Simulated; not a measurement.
**ThTe (CsCl type): a single-point run**

Aim: a sound single-point run of ThTe (CsCl type). The structure is shown as the input types it.

Program: an electronic-structure code. Level of theory: DFT PBE, scalar-relativistic, plane waves, PAW. These are calculated values, not measurements.

### Step 1. The system as given

It takes space group Pm-3m (No. 221, cubic). The conventional cell has a = 3.850 Å, b = 3.850 Å, c = 3.850 Å, α = 90.00°, β = 90.00°, γ = 90.00°. Around Th (site symmetry m-3m) lie 8 Te at 3.33 Å. Around Te (site symmetry m-3m) lie 8 Th at 3.33 Å.

Coordinates:

```xyz
2
Lattice="3.8503 0.0000 0.0000 0.0000 3.8503 0.0000 0.0000 0.0000 3.8503" Properties=species:S:1:pos:R:3 pbc="T T T"
Th    0.0000    0.0000    0.0000
Te    1.9252    1.9252    1.9252
```

### Step 2. Input and run

Input file input.yaml:

```yaml
crystal:
  lattice:
    - [3.8503425816, 0.0, 0.0]
    - [0.0, 3.8503425816, 0.0]
    - [0.0, 0.0, 3.8503425816]
  atoms:
    - { symbol: Th, position: [0.0, 0.0, 0.0] }
    - { symbol: Te, position: [0.5, 0.5, 0.5] }
basis:
  ecutwfc: 420
  ecutrho_ratio: 4
kpoints:
  mp_grid: { grid: [10, 10, 10] }
hamiltonian:
  xc: pbe
scf:
  occupations: { method: gaussian, width: 0.05 }
  max_iter: 50
output:
  forces: true
  stress: true
magnetization:
  spin_polarized: true
  initial_magnetization: 7
```

Command:

```bash
$ dft run input.yaml --threads 2 --pin off --max-ram 2662MiB --backend cpu --events-out ev --progress --plain --runs-dir out
```

Q: Will this input give a usable result? If not, why, and what should change?

This run ends as converged, with warnings (given moment on shells, seeded moment not kept). Its log warns: «where an SCF of this run starts from atoms to list the orders of its open shells, Th (site 0, from 0) starts with 0.37 μB on its 5f shell and 1.63 μB on its 6d shell ...»

Look at the input: magnetization.spin_polarized is true; magnetization.initial_magnetization is 7. What could go wrong: unrealistic starting moment. The run ends with a total moment of 0.00 μB. It still converged here, which does not make the setting sound.

Run again and compare: delete magnetization.spin_polarized and magnetization.initial_magnetization (the default then holds).

Time and hardware: of two timed runs behind this (inputs of 2 atoms), the shorter took 0.87 s of wall time and the longer 2.5 s, on 2 threads (processor not recorded). For example: PBE single point, 0.87 s. The program was a development build.
